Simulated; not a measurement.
# Calculated records

**Al2O3 (Corundum): band gap by G0W0 on HSE06**

The structure is trigonal, space group R-3c (No. 167). Conventional cell: a = 4.760 Å, b = 4.760 Å, c = 12.996 Å, α = 90.00°, β = 90.00°, γ = 120.00°. Al has 6 O at 1.85 to 1.97 Å nearest. Nearest to O lie 4 Al at 1.85 to 1.97 Å. Farther neighbours and most contacts between anions are not listed.

```xyz
10
Lattice="2.3803 1.3742 4.3319 -2.3803 1.3742 4.3319 0.0000 -2.7485 4.3319" Properties=species:S:1:pos:R:3 pbc="T T T"
Al    0.0000    0.0000    4.5765
Al    0.0000    0.0000    1.9213
Al    0.0000    0.0000    8.4191
Al    0.0000    0.0000   11.0743
O    -0.9203    1.3742    7.5808
O    -0.7300   -1.4841    7.5808
O     1.6503    0.1099    7.5808
O     0.9203   -1.3742    5.4148
O     0.7300    1.4841    5.4148
O    -1.6503   -0.1099    5.4148
```

| Quantity | Value |
| --- | --- |
| method | G0W0 on HSE06, plane waves, PAW (and 1 further level or step) |
| program | unnamed code |
| settings of one run | cutoff 420 eV, 4×4×4 k-mesh, default PAW, empty bands 354, screening cutoff 150 eV, screening contour deformation, QP bands (v3, c3) |
| cost | 2 runs, 57 s in all on 1 × NVIDIA H100 80GB HBM3 (shared by 3 runs) with 3 threads of AMD EPYC 7R13 (Zen 3), shared host (the runs of this entry) |
| notes | In doubt: masses and optical values from hybrid runs of this build are listed as unsure (in some of the runs), which bears on the screening that GW takes from such a start. The cell and positions come from the Crystallography Open Database and are kept as given unless a step says otherwise. The differences hold parts that these runs do not separate: finite bands, cutoffs and mesh, points of the zone that were not corrected, the start of G0W0, spin-orbit coupling missing from it, static nuclei, no electron-hole attraction, and what each experiment reads as the gap. How much each gives is not known from the steps shown. |
| HSE06 gap over mesh and listed points | 8.080 eV, direct, at k = Γ |
| G0W0@HSE06 gap over 11 of 13 irreducible mesh points | 9.710 eV, direct, at k = Γ |
| GW settings | 4×4×4 mesh, 354 empty bands, screening to 150 eV |
| known limits | finite bands, screening cutoff and k mesh; no spin-orbit coupling in G0W0 |

Over 11 of 13 irreducible mesh points the G0W0 gap is 9.710 eV, direct, at k = Γ. The HSE06 gap of this run on the mesh is 8.080 eV. The two states that bound the G0W0 gap lie that far apart at the start, so the correction of the gap is 9.710 − 8.080 = +1.630 eV. The valence state moves by 5.898 − 6.472 = −0.574 eV and the conduction state by 15.608 − 14.552 = +1.056 eV, on the run's own scale; how far single levels stand from their limit in bands is not shown.

[Paths, hosts, dates, memory and timing lines, banners, echoed tables and standing remarks are left out of the program output.]

[Logs are printed without paths, hosts, clocks, repeated set-up lines and the standing remarks that a program may print on its own settings, such as how far it seeks lower states.]

[Runs of the session that timed out or met a known fault of the program may be left out.]

[Cells called generated may have been cut or substituted from an entry of the Crystallography Open Database or the Materials Project.]

[Hosts, paths, dates, database ids (printed as entryN), source tags and the programs' standing remarks are cut or masked in the printed files.]
